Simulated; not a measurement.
The calculation used DFT PBE, scalar-relativistic, plane waves, PAW. All cells share a 420 eV cutoff and Γ-centred k meshes spaced at most about 0.3 Å⁻¹ (about 0.25 or finer for metals, 2π included). No spin polarisation.

Temperature and zero-point effects are left out.

Two forms of Ta₂NbO₃ were relaxed alike.

A.

```cif
data_structure
_symmetry_space_group_name_H-M 'Cmmm'
_symmetry_Int_Tables_number 65
_cell_length_a 4.3074
_cell_length_b 11.5823
_cell_length_c 2.8355
_cell_angle_alpha 90.000
_cell_angle_beta 90.000
_cell_angle_gamma 90.000
_cell_volume 141.46
loop_
_atom_site_label
_atom_site_type_symbol
_atom_site_symmetry_multiplicity
_atom_site_Wyckoff_symbol
_atom_site_fract_x
_atom_site_fract_y
_atom_site_fract_z
_atom_site_occupancy
Ta1 Ta 4 j 0.00000 0.33307 0.50000 1
Nb1 Nb 2 a 0.00000 0.00000 0.00000 1
O1 O 2 b 0.50000 0.00000 0.00000 1
O2 O 4 j 0.00000 0.14677 0.50000 1
```

B.

```cif
data_structure
_symmetry_space_group_name_H-M 'P6/mmm'
_symmetry_Int_Tables_number 191
_cell_length_a 5.1422
_cell_length_b 5.1422
_cell_length_c 3.2179
_cell_angle_alpha 90.000
_cell_angle_beta 90.000
_cell_angle_gamma 120.000
_cell_volume 73.69
loop_
_atom_site_label
_atom_site_type_symbol
_atom_site_symmetry_multiplicity
_atom_site_Wyckoff_symbol
_atom_site_fract_x
_atom_site_fract_y
_atom_site_fract_z
_atom_site_occupancy
Ta1 Ta 2 c 0.33333 0.66667 0.00000 1
Nb1 Nb 1 a 0.00000 0.00000 0.00000 1
O1 O 3 g 0.50000 0.00000 0.50000 1
```

Task: Which form is favoured at zero pressure, and by what margin per atom?

Result: A is lower, by 0.30 eV/atom. A has space group Cmmm (No. 65), 11.8 Å³/atom and no gap on its mesh; B has space group P6/mmm (No. 191), 12.3 Å³/atom and no gap. Counting O atoms around Nb and Ta (those within 1.25 times the shortest such distance or 1.15 times the sum of covalent radii; a plus sign parts nearer from farther groups; the shortest distance is added where it is long for a bond), A has Ta 3+2, Nb 6 and B has Ta 6, Nb 12 from 3.0 Å. The denser one is the lower, and pressure would at first widen the difference. In A, around Ta lie 3 O at 2.16–2.17 Å, 2 O at 2.40 Å, 4 Ta at 2.84–2.89 Å and 4 Nb at 3.22 Å; around Nb lie 6 O at 2.15–2.21 Å, 2 Nb at 2.84 Å and 8 Ta at 3.22 Å; O on a site of symmetry mmm is surrounded by 2 Nb at 2.15 Å and 4 Ta at 2.40 Å; 1 more site not described. In B, Ta is surrounded by 6 O at 2.19 Å, 3 Ta at 2.97 Å and 3 Nb at 2.97 Å; Nb is surrounded by 6 Ta at 2.97 Å, 12 O at 3.03 Å and 2 Nb at 3.22 Å; O has 4 Ta at 2.19 Å, 4 O at 2.57 Å and 4 Nb at 3.03 Å. Both come from invented guesses. Shaken at random and relaxed again, A falls into a cell with space group P1 (No. 1), 204 meV/atom lower and the lowest form computed, so it is a saddle point or a shallow minimum.

Spin–orbit coupling, which can matter for Ta, is left out. In Cmmm, P6/mmm an odd number of electrons in the primitive cell allows no gap without spin; a larger cell or a magnetic state could open one. A magnetic state wasn't ruled out in cells without spin, among them Cmmm, P6/mmm. Cells without such a test can be saddle points. Some candidate types were left out of the draw beforehand, so a known form may be missing.
